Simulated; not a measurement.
# HfGeTe: a short molecular-dynamics run

A trajectory of HfGeTe, a distorted structure with 6 atoms that was not relaxed first: 30 steps of 1 fs under a Langevin thermostat at 1200 K.

Program: an electronic-structure code. Level of theory: DFT PBE, plane waves, PAW, scalar-relativistic, no spin polarisation. These are calculated values, not measurements.

The cell holds 6 atoms (Ge2Hf2Te2): a = 3.832 Å, b = 3.780 Å, c = 8.277 Å, α = 90.25°, β = 89.71°, γ = 90.64°.

Coordinates:

```xyz
6
Lattice="3.8324 -0.0211 0.0097 -0.0211 3.7802 -0.0084 0.0214 -0.0184 8.2774" Properties=species:S:1:pos:R:3 pbc="T T T"
Hf    0.2434    2.0908    1.6274
Hf    1.7491    3.6868    6.3345
Te    0.0844    1.9571    4.9849
Te    1.7904    0.0482    3.3533
Ge    0.0331    0.1046    8.1492
Ge    2.0543    2.0017    0.0640
```

The structure above is the start of the run; the results belong to its end.

| quantity | value |
| --- | --- |
| length | 30 steps of 1 fs |
| temperature, first and last step | 1000 and 2236 K |
| temperature, second half | mean 1777 K, from 1283 to 2236 K |
| potential energy, second half | -190 meV/atom from the start |
| mean square displacement, second half | Hf 0.017, Ge 0.013, Te 0.007 Å² |

Against a set 1200 K the second half averages 1777 K, going from 1283 to 2236 K over that half; the potential energy of that half lies 190 meV/atom under the start, so the atoms have moved to lower-lying arrangements, and the energy set free heats the cell. No atom gets farther than 0.19 Å from its start, with the drift of the whole removed, against a typical distance of 2.5 Å between sites at the start. A run of 30 fs with 6 atoms shows the motion but fixes no equilibrium value.

Which input would start the first run of this session?

A: The one that was run. It is one of several that fit.

Input file input.yaml:

```yaml
crystal:
  lattice:
    - [3.832407, -0.021148, 0.009723]
    - [-0.021148, 3.780155, -0.008355]
    - [0.021355, -0.01835, 8.277364]
  atoms:
    - { symbol: Hf, position: [0.065464, 0.554426, 0.197089] }
    - { symbol: Hf, position: [0.457535, 0.981573, 0.765732] }
    - { symbol: Te, position: [0.021535, 0.520784, 0.60273] }
    - { symbol: Te, position: [0.465002, 0.017324, 0.404583] }
    - { symbol: Ge, position: [0.00334, 0.032465, 0.984548] }
    - { symbol: Ge, position: [0.53894, 0.532571, 0.00764] }
kpoints:
  mp_grid: { grid: [4, 4, 2] }
magnetization:
  spin_polarized: false
scf:
  occupations: { method: gaussian, width: 0.1 }
hamiltonian:
  pseudopotentials: { kind: paw }
  xc: pbe
basis:
  ecutwfc: 420
md:
  timestep: 1.0
  n_steps: 30
  ensemble: nvt_langevin
  temperature: 1200.0
  initial_velocities: maxwell_boltzmann
  seed: 85035
```

The run is started by

```
dft run input.yaml --threads 2 --pin off --max-ram 2560MiB --backend cpu --events-out ev --progress --plain --runs-dir out
```

The run behind this (6 atoms in its input) took 2.6 min of wall time on 2 threads of Arm Neoverse V2. The host was shared, so the time is rough. The program was a development build.
